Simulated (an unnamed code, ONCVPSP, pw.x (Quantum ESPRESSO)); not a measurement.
## Equation-of-state test of one ONCV potential (W (Z = 74))

ONCVPSP 4.0.1.1 (patched build) input, shortened (lines: element, Z, core and valence counts, functional; n l f; lmax; l rc ep ncon nbas qcut; lloc lpopt rc5 dvloc0; l nproj debl; icmod fcfact rcfact), PBE, scalar-relativistic:

```
  W 74.00   10    4        4      upf
    1    0    2.00
    2    0    2.00
    2    1    6.00
    3    0    2.00
    3    1    6.00
    3    2   10.00
    4    0    2.00
    4    1    6.00
    4    2   10.00
    4    3   14.00
    5    0    2.00
    5    1    6.00
    5    2    4.00
    6    0    1.00
    2
    0    1.50    0.00    3    7    8.20
    1    2.00    0.00    3    7    6.80
    2    2.60    0.00    4    9    4.80
    4    5    0.95    4.00
    0    2    2.70
    1    3    0.50
    2    1    2.20
    3    5.25    1.75
```

In the p channel the program set the typed energies aside and used -1.864, 0.250, 0.750 Ha.

Atomic tests: cutoffs needed: 25 Ha and 28 Ha (the cutoffs (Ha) at which the residual kinetic energy of the hardest occupied pseudo-wave falls to 1 and 0.1 mHa per electron); ghost test: no bound ghost flagged; GHOST(+) flagged for s at 17.7 eV, d at 223.9 eV, p at 278.5 eV; largest excitation error: -107 meV (all-electron minus pseudo) for 5s2 5p6 5d3 6s0, out of 4 test configurations.

Crystal test: bcc W in pw.x 7.5, no spin, 14³ k-points, Fermi–Dirac smearing 0.01 Ry, cutoffs 70/280 Ry. The lattice is a test structure that the element need not adopt, and mesh and smearing are coarse.

pw.x input:

```
&control
  calculation='scf', prefix='x', pseudo_dir='./', outdir='./tmp', tstress=.true., disk_io='none'
/
&system
  ibrav=0, nat=1, ntyp=1, ecutwfc=70, ecutrho=280, nbnd=15,
  occupations='smearing', smearing='fd', degauss=0.01
/
&electrons
  conv_thr=1e-09, mixing_beta=0.4, electron_maxstep=70
/
ATOMIC_SPECIES
W 1.0 W.UPF
CELL_PARAMETERS angstrom
  -1.59168867 1.59168867 1.59168867
  1.59168867 -1.59168867 1.59168867
  1.59168867 1.59168867 -1.59168867
ATOMIC_POSITIONS crystal
W 0.0000 0.0000 0.0000
K_POINTS automatic
14 14 14 0 0 0
```

```bash
pw.x < W.scf.in > W.scf.out
```

Problem. How does the run end?

Solution. It converges; the pressure is -0.42 GPa against 0.30 GPa from all-electron LAPW. The generator flags a localised state at positive energy (s at 18 eV). The log shows:

```
     number of k points=   104  Fermi-Dirac smearing, width (Ry)=  0.0100
     iteration #  1     ecut=    70.00 Ry     beta= 0.40
     total energy              =    -167.56835660 Ry
     estimated scf accuracy    <       0.68499278 Ry
     iteration #  2     ecut=    70.00 Ry     beta= 0.40
     total energy              =    -167.55922568 Ry
     estimated scf accuracy    <       0.09329589 Ry
     iteration #  3     ecut=    70.00 Ry     beta= 0.40
     total energy              =    -167.57794105 Ry
     estimated scf accuracy    <       0.00093647 Ry
     iteration #  4     ecut=    70.00 Ry     beta= 0.40
     total energy              =    -167.57806383 Ry
     estimated scf accuracy    <       0.00020196 Ry
     iteration #  5     ecut=    70.00 Ry     beta= 0.40
     total energy              =    -167.57809778 Ry
     estimated scf accuracy    <       0.00000210 Ry
     iteration #  6     ecut=    70.00 Ry     beta= 0.40
     total energy              =    -167.57809851 Ry
     estimated scf accuracy    <       0.00000046 Ry
     iteration #  7     ecut=    70.00 Ry     beta= 0.40
     total energy              =    -167.57809853 Ry
     estimated scf accuracy    <       0.00000005 Ry
     iteration #  8     ecut=    70.00 Ry     beta= 0.40
     total energy              =    -167.57809852 Ry
     estimated scf accuracy    <       0.00000002 Ry
     iteration #  9     ecut=    70.00 Ry     beta= 0.40
     the Fermi energy is    22.1914 ev
!    total energy              =    -167.57809853 Ry
     estimated scf accuracy    <          5.2E-11 Ry
     smearing contrib. (-TS)   =      -0.00247454 Ry
     The total energy is F=E-TS. E is the sum of the following terms:
     one-electron contribution =     -13.09080163 Ry
     hartree contribution      =      16.16740731 Ry
     xc contribution           =     -52.08108859 Ry
     ewald contribution        =    -118.57114108 Ry
     convergence has been achieved in   9 iterations
          total   stress  (Ry/bohr**3)                   (kbar)     P=       -4.25
     Message from routine punch:
     Nothing written, as per user request (disk_io='none')
```

Run time: one of the runs behind this, made with ONCVPSP, needed 6 s of wall time on one thread of Arm Neoverse N1. Launch command: `oncvpsp.x < W.dat > W.out`. The machine was shared with other jobs, which can slow a run.
